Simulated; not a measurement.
A relaxed cell of SiSn₂ is given with its symmetry left out. The cell was found from a structure generator's guess, not taken from experiment.

Level of theory: DFT PBE, scalar-relativistic, plane waves, PAW. Cutoff 420 eV, Γ-centred mesh, Gaussian smearing, no spin polarisation.

```xyz
6
Lattice="3.6098 0.0000 0.0000 -1.8049 3.1262 0.0000 0.0000 0.0000 13.3965" Properties=species:S:1:pos:R:3 pbc="T T T"
Si    0.0000    2.0841    6.1505
Si    1.8049    1.0421    7.2460
Sn    0.0000    2.0841    1.2878
Sn    0.0000    2.0841    9.4094
Sn    1.8049    1.0421    3.9870
Sn    1.8049    1.0421   12.1086
```

Formation energies are uncorrected and refer to the elements' standard structures at the same level. The references include grey tin.

Question: Find its symmetry and describe it.

Answer: P-3m1 (No. 164). Conventional cell: a = 3.610 Å, c = 13.396 Å. Si has 3 Si at 2.35 Å, 3 Sn at 3.00 Å and 1 Sn at 3.26 Å; Sn on its first site has 6 Sn at 3.31–3.41 Å and 6 Sn at 3.61 Å; around Sn on its second site lie 3 Si at 3.00 Å, 1 Si at 3.26 Å and 9 Sn at 3.41–3.61 Å.

Question: What is its formation energy per atom?

Answer: +0.19 eV/atom. A positive value: parting into the elements would lower its energy.

Question: Is it a metal?

Answer: Yes, bands cross the Fermi level on the 12×12×4 mesh.

The last run used a 12×12×4 mesh (in the run's order of axes) for its 6-atom cell and Gaussian smearing of 0.10 eV. Symmetry constrained the relaxation, so the result can be a saddle point.

Wall time of the runs with 6 atoms in the input, where recorded: PBE single point, 5.7 s; PBE cell relaxation (2 runs), 56 s to 11 min each. They ran on one thread of Intel Xeon at 2.5 GHz (Skylake/Cascade Lake). Launch command: `dft run input.yaml --threads 1 --pin off --max-ram 2560MiB --backend cpu --events-out ev --progress --plain --runs-dir out`. Each time covers all that its run computed. The hosts were shared, and the program was a development build.
